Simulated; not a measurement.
All numbers below come from DFT PBE, scalar-relativistic, plane waves, PAW. All cells share a 420 eV cutoff and Γ-centred k meshes spaced at most about 0.3 Å⁻¹ (about 0.25 or finer for metals, 2π included). No spin polarisation.

Each guess is relaxed in cell and atoms at zero pressure, on a coarse mesh first where it starts far from rest and then on a converged one. The steps can't lower the symmetry of the start, but it can rise. Energies are static (0 K, no zero-point motion).

Two unrelaxed guesses for MoW:

A.

```cif
data_structure
_symmetry_space_group_name_H-M 'P6_3mc'
_symmetry_Int_Tables_number 186
_cell_length_a 3.8141
_cell_length_b 3.8141
_cell_length_c 6.2220
_cell_angle_alpha 90.000
_cell_angle_beta 90.000
_cell_angle_gamma 120.000
_cell_volume 78.39
loop_
_atom_site_label
_atom_site_type_symbol
_atom_site_symmetry_multiplicity
_atom_site_Wyckoff_symbol
_atom_site_fract_x
_atom_site_fract_y
_atom_site_fract_z
_atom_site_occupancy
Mo1 Mo 2 b 0.66667 0.33333 0.49995 1
W1 W 2 b 0.66667 0.33333 0.87591 1
```

B.

```cif
data_structure
_symmetry_space_group_name_H-M 'Pm-3m'
_symmetry_Int_Tables_number 221
_cell_length_a 3.2810
_cell_length_b 3.2810
_cell_length_c 3.2810
_cell_angle_alpha 90.000
_cell_angle_beta 90.000
_cell_angle_gamma 90.000
_cell_volume 35.32
loop_
_atom_site_label
_atom_site_type_symbol
_atom_site_symmetry_multiplicity
_atom_site_Wyckoff_symbol
_atom_site_fract_x
_atom_site_fract_y
_atom_site_fract_z
_atom_site_occupancy
Mo1 Mo 1 a 0.00000 0.00000 0.00000 1
W1 W 1 b 0.50000 0.50000 0.50000 1
```

Question: Do they relax into the same structure? If not, which is lower?

Answer: No. B ends lower, by 0.83 eV/atom. A: P6_3mc at 19.6 Å³/atom → P6_3mc at 16.7 Å³/atom; B: Pm-3m at 17.7 Å³/atom → Pm-3m (caesium chloride type) at 16.0 Å³/atom. Counting all near atoms (those within 1.25 times the shortest distance at each site; a plus sign parts nearer from farther groups), the end of A has Mo 10, W 10 and the end of B has Mo 8+6, W 8+6. End of A. Conventional cell: a = 2.766 Å, c = 10.109 Å. Mo is surrounded by 1 W at 2.64 Å, 6 Mo at 2.77 Å and 3 W at 2.89 Å; W has 1 Mo at 2.64 Å, 6 W at 2.77 Å and 3 Mo at 2.89 Å. End of B. Conventional cell: a = 3.172 Å. Mo has 8 W at 2.75 Å and 6 Mo at 3.17 Å; W is surrounded by 8 Mo at 2.75 Å and 6 W at 3.17 Å.

Cells without such a test can be saddle points. Shaken at random and relaxed again, the end of B came back. Spin–orbit coupling, which can matter for W, is left out.
